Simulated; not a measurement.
Method: DFT PBE, scalar-relativistic, plane waves, PAW. Settings: cutoff 420 eV, Γ-centred meshes spaced at most about 0.3 Å⁻¹, and about 0.25 Å⁻¹ or finer for metals (2π included), Gaussian smearing. No spin polarisation.

Each guess is relaxed in cell and atoms at zero pressure, on a coarse mesh first where it starts far from rest and then on a converged one. The steps can't lower the symmetry of the start, but it can rise. Energies are static (0 K, no zero-point motion).

Two unrelaxed guesses for Mg₃GeN:

A.

```
CELL_PARAMETERS angstrom
4.30513 0.00000 0.00000
0.00000 4.30513 0.00000
0.00000 0.00000 5.28053
ATOMIC_POSITIONS crystal
Mg 0.00000 0.50000 0.50000
Mg 0.50000 0.00000 0.50000
Mg 0.00000 0.00000 0.00000
Ge 0.00000 0.00000 0.50000
N 0.50000 0.50000 0.50000
```

B.

```
CELL_PARAMETERS angstrom
4.17453 0.00000 0.00000
0.00000 4.17453 0.00000
0.00000 0.00000 4.17453
ATOMIC_POSITIONS crystal
Mg 0.50000 0.00000 0.00000
Mg 0.00000 0.50000 0.00000
Mg 0.00000 0.00000 0.50000
Ge 0.50000 0.50000 0.50000
N 0.00000 0.00000 0.00000
```

Question: Where do they end, and which end is lower?

Answer: B ends lower, by 1.05 eV/atom. A: P4/mmm at 19.6 Å³/atom → P4/mmm at 24.8 Å³/atom; B: Pm-3m at 14.5 Å³/atom → Pm-3m (antiperovskite type) at 15.6 Å³/atom. Counting Ge or N atoms around Mg (for each partner element, those within 1.25 times its shortest distance or 1.15 times the sum of covalent radii, where it is the nearest in units of that sum or under 1.3; a plus sign parts groups by distance over the sum of covalent radii; a slash parts the counts of unlike sites), the end of A has Mg 2/2+2 and the end of B has Mg 2+4. End of A. Conventional cell: a = 4.916 Å, c = 5.135 Å. Mg on a site of symmetry mmm is surrounded by 2 Ge at 2.46 Å and 2 N at 2.46 Å; Ge has 6 Mg at 2.46–2.57 Å; N has 4 Mg at 2.46 Å; 1 more site not described. End of B. Conventional cell: a = 4.276 Å. Around Mg lie 2 N at 2.14 Å, 4 Ge at 3.02 Å and 8 Mg at 3.02 Å; Ge has 12 Mg at 3.02 Å; N is surrounded by 6 Mg at 2.14 Å.

Ends held by symmetry can be saddle points.
